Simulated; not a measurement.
Computed with an electronic-structure code, DFT PBE, scalar-relativistic, plane waves, PAW. Settings: cutoff 420 eV, Γ-centred meshes spaced at most about 0.3 Å⁻¹, and about 0.25 Å⁻¹ or finer for metals (2π included), Gaussian smearing. No spin polarisation.

Each guess is relaxed in cell and atoms at zero pressure, on a coarse mesh first where it starts far from rest and then on a converged one. The steps can't lower the symmetry of the start, but it can rise. Energies are static (0 K, no zero-point motion).

Two unrelaxed guesses for Sn2Bi2S:

A.

```yaml
crystal:
  lattice:
    - [4.38732, 0.00000, 0.00000]
    - [-2.19366, 3.79953, 0.00000]
    - [0.00000, 0.00000, 9.71785]
  atoms:
    - { symbol: Sn, position: [0.00000, 0.00000, 0.24002] }
    - { symbol: Sn, position: [0.00000, 0.00000, 0.75998] }
    - { symbol: Bi, position: [0.33333, 0.66667, 0.50000] }
    - { symbol: Bi, position: [0.66667, 0.33333, 0.50000] }
    - { symbol: S, position: [0.00000, 0.00000, 0.00000] }
```

B.

```yaml
crystal:
  lattice:
    - [4.74609, 0.00000, 0.00000]
    - [-2.37305, 4.11024, 0.00000]
    - [0.00000, 0.00000, 7.88361]
  atoms:
    - { symbol: Sn, position: [0.33333, 0.66667, 0.63080] }
    - { symbol: Sn, position: [0.66667, 0.33333, 0.36920] }
    - { symbol: Bi, position: [0.33333, 0.66667, 0.25080] }
    - { symbol: Bi, position: [0.66667, 0.33333, 0.74920] }
    - { symbol: S, position: [0.00000, 0.00000, 0.00000] }
```

Question: Which guess leads to the lower structure, and by how much?

Answer: B ends lower, by 134 meV/atom. A: P6/mmm at 32.4 Å³/atom → P6/mmm at 43.1 Å³/atom; B: P-3m1 at 30.8 Å³/atom → P-3m1 at 29.4 Å³/atom. Counting Bi or Sn atoms around S (for each partner element, those within 1.25 times its shortest distance or 1.15 times the sum of covalent radii, where it is the nearest in units of that sum or under 1.3; the shortest distance is added where it exceeds 1.18 times the sum of covalent radii), the end of A has S 2 and the end of B has S 6 from 3.0 Å. End of A. Conventional cell: a = 5.506 Å, c = 8.213 Å. Sn has 1 S at 2.44 Å, 1 Sn at 3.33 Å and 6 Bi at 3.59 Å; Bi is surrounded by 3 Bi at 3.18 Å and 6 Sn at 3.59 Å; S has 2 Sn at 2.44 Å. End of B. Conventional cell: a = 4.299 Å, c = 9.198 Å. Sn has 3 Sn at 3.08 Å and 3 Bi at 3.14 Å; around Bi lie 3 S at 3.04 Å and 3 Sn at 3.14 Å; S is surrounded by 6 Bi at 3.04 Å.

Ends held by symmetry can be saddle points. Even the lowest of the cells shown lies +0.07 eV/atom against the elements. Spin–orbit coupling, which can matter for Bi, is left out. Some structure types and database cells were kept out of the candidates from the start, so a known form may be missing.
